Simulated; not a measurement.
Relaxed sheet of HfO2 (a trial structure of the 1T type):

```
Hf O
1.0
     3.24265    0.00000    0.00000
    -1.62132    2.80822    0.00000
     0.00000    0.00000   32.00000
Hf O
1 2
Direct
  0.00000 0.00000 0.50000
  0.33333 0.66667 0.53041
  0.66667 0.33333 0.46959
```

All numbers below come from DFT PBE+D3(BJ), scalar-relativistic, plane waves, PAW. Cutoff 420 eV; k points 9×9×1 on the computed 3-atom cell (Γ-centred); Gaussian smearing, width 0.02 eV; no spin polarisation. No periodic images along c.

Atoms relax at each strain; stress is positive in compression. Unstrained: gap 4.88 eV, thickness 1.946 Å.

Problem. How does it respond to biaxial strain of -4, -2, +2, +4, +7 %?

Solution.
```
strain (%)  ΔE (meV/cell)  σxx (N/m)  σyy (N/m) gap thickness (Å)
        -4          195.6       9.28       9.28  4.69 eV          2.070
        -2           47.2       4.31       4.31  4.79 eV          2.007
        +2           43.9      -3.70      -3.70  4.78 eV          1.886
        +4          168.8      -6.88      -6.88  4.49 eV          1.827
        +7          489.2     -10.74     -10.74  4.09 eV          1.738
```

Spin-orbit coupling is left out, which matters for the bands of heavy elements. An odd mesh misses points on the zone edge, so a gap read on it can be too wide.

Wall-clock times with 3 atoms in the input, where recorded: PBE+D3(BJ) cell relaxation, 13 s on one thread of Intel Xeon 6975P-C (Granite Rapids); PBE+D3(BJ) relaxation (5 runs), 19 to 31 s each on one thread (processor not recorded). The times give a sense of scale, and aren't a controlled comparison. Some hosts were shared, and the program was a development build.
